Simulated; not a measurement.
## LaF₃ (Na3As-type structure)

Level of theory: DFT, PBE, scalar-relativistic, no spin polarisation; plane waves to 420 eV with PAW datasets, Γ-centred 8×8×4 mesh, 0.05 eV Gaussian smearing. The datasets are the program's generated set soft_2.

```
La F
1.0
     4.19815    0.00000    0.00000
    -2.09908    3.63570    0.00000
     0.00000    0.00000    7.38459
La F
2 6
Direct
  0.33333 0.66667 0.25000
  0.66667 0.33333 0.75000
  0.00000 0.00000 0.25000
  0.00000 0.00000 0.75000
  0.33333 0.66667 0.92154
  0.66667 0.33333 0.42154
  0.66667 0.33333 0.07846
  0.33333 0.66667 0.57846
```

The start was a prototype's sites filled with these elements; the Crystallography Open Database holds the compound in this structure.

The cell is relaxed to zero pressure at this level.

Elastic constants come from the stress of slightly strained cells with relaxed atoms, in GPa, Voigt order xx, yy, zz, yz, xz, xy in the Cartesian frame of the vectors above.

```
136.0 121.5  56.0   0.0   0.0   0.0
121.5 136.0  56.0   0.0   0.0   0.0
 56.0  56.0 226.2   0.0   0.0   0.0
  0.0   0.0   0.0  21.3   0.0   0.0
  0.0   0.0   0.0   0.0  21.3   0.0
  0.0   0.0   0.0   0.0   0.0   7.3
```

Work out the Voigt, Reuss and Hill moduli.

Voigt: K = (C11 + C22 + C33 + 2(C12 + C13 + C23))/9 = 107 GPa, G = (C11 + C22 + C33 − C12 − C13 − C23 + 3(C44 + C55 + C66))/15 = 28 GPa. Reuss, from the compliances S = C⁻¹: K = 107 GPa, G = 13.1 GPa. Hill means: K = 107 GPa, G = 20 GPa.

And Young's modulus, Poisson's ratio, Pugh's ratio and the anisotropy?

E = 9KG/(3K + G) = 57 GPa, ν = (3K − 2G)/(6K + 2G) = 0.41, K/G = 5.26 (over the 1.75 that Pugh's rule, made for metals, takes as the line between brittle and ductile), universal anisotropy index 5G_V/G_R + K_V/K_R − 6 = 5.5. The eigenvalues of C are 7.3, 14.5, 21, 21, 161, 323 GPa, all positive.

Voigt's and Reuss's shear moduli differ by over a factor of two, so their mean gives no reliable sound velocity or Debye temperature.

The equation of state, an independent route, gives B0 = 107 GPa; its match is the Reuss value, 107 GPa, which holds for uniform pressure.

Run time: 2.2 min on 4 threads of Arm Neoverse V1, on a shared host, peak memory 0.67 GiB.

No spin–orbit coupling, a notable omission for heavy elements.
